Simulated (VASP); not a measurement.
NaCrO2:

```xyz
4
Lattice="1.4991 0.8655 5.4422 -1.4991 0.8655 5.4422 0.0000 -1.7310 5.4422" Properties=species:S:1:pos:R:3 pbc="T T T"
Na    0.0000    0.0000    8.1632
Cr    0.0000    0.0000    0.0000
O     0.0000    0.0000    4.3543
O     0.0000    0.0000   11.9722
```

The cell was built by a generator and isn't the measured one.

```yaml
Program: VASP 6.6.1
Task: relaxation of cell and atoms
Functional: PBE
Dispersion: TS
Potentials_or_basis: VASP PAW PBE potentials, release 64 (Na_pv, Cr_pv, O)
Cutoff: 600 eV
k_mesh: 7 × 7 × 7
Occupations: fermi-dirac, width 0.05 eV
Spin: collinear spin, ferromagnetic start
Starting_moments: "[0.0, 3.0, 0.0, 0.0] μB"
```

At the start: pressure -10.9 GPa; volume 10.59 Å³/atom.

Problem. How do energy, volume and symmetry change on relaxing?

Solution. Over 21 steps the energy falls by 42.1 meV/atom and the volume is 9.63 Å³/atom (-9.1 %); space group R-3m (No. 166, to 0.05 Å); moment 3.00 μB per cell.

Step by step:
| step | energy change (eV) | largest force (eV/Å) | pressure (GPa) | volume (Å³) |
| --- | --- | --- | --- | --- |
| 1 | 0.0000 | 0.4735 | -10.89 | 42.36 |
| 2 | -0.1030 | 0.9135 | 5.87 | 38.10 |
| 3 | -0.1274 | 0.4579 | -0.13 | 39.30 |
| 4 | -0.1558 | 0.2235 | 0.16 | 38.82 |
| 5 | -0.1616 | 0.1466 | 0.29 | 38.67 |
| 6 | -0.1682 | 0.0086 | 0.59 | 38.36 |
| 7 | -0.1682 | 0.0396 | -0.47 | 38.59 |
| 8 | -0.1684 | 0.0233 | 0.12 | 38.47 |
| 9 | -0.1683 | 0.0302 | -0.12 | 38.52 |
| 10 | -0.1683 | 0.0063 | -0.02 | 38.52 |
| 11 | -0.1683 | 0.0100 | 0.03 | 38.52 |
| 12 | -0.1683 | 0.0138 | 0.00 | 38.52 |
| 13 | -0.1683 | 0.0088 | 0.03 | 38.52 |
| 14 | -0.1684 | 0.0004 | -0.12 | 38.53 |
| 15 | -0.1683 | 0.0016 | -0.07 | 38.53 |
| 16 | -0.1684 | 0.0027 | -0.08 | 38.52 |
| 17 | -0.1684 | 0.0012 | -0.05 | 38.52 |
| 18 | -0.1685 | 0.0043 | -0.09 | 38.52 |
| 19 | -0.1685 | 0.0106 | -0.04 | 38.51 |
| 20 | -0.1684 | 0.0087 | -0.01 | 38.52 |
| 21 | -0.1684 | 0.0044 | -0.02 | 38.52 |

Final structure:
```cif
data_structure
_symmetry_space_group_name_H-M 'P 1'
_symmetry_Int_Tables_number 1
_cell_length_a 5.3814
_cell_length_b 5.3814
_cell_length_c 5.3814
_cell_angle_alpha 31.835
_cell_angle_beta 31.835
_cell_angle_gamma 31.835
_cell_volume 38.52
loop_
_atom_site_label
_atom_site_type_symbol
_atom_site_fract_x
_atom_site_fract_y
_atom_site_fract_z
_atom_site_occupancy
Na1 Na 0.50000 0.50000 0.50000 1
Cr1 Cr 0.00000 0.00000 0.00000 1
O1 O 0.26549 0.26549 0.26549 1
O2 O 0.73451 0.73451 0.73451 1
```

Caveat: a cell with one magnetic atom can't hold antiferromagnetic order, which such compounds often take.

The VASP run behind this (4 atoms in its input) took 24 min of wall time on one MPI rank of Intel Xeon 6975P-C (Granite Rapids). Launch command: `mpirun -np 1 vasp_std > vasp.out`. The host was shared with other jobs.
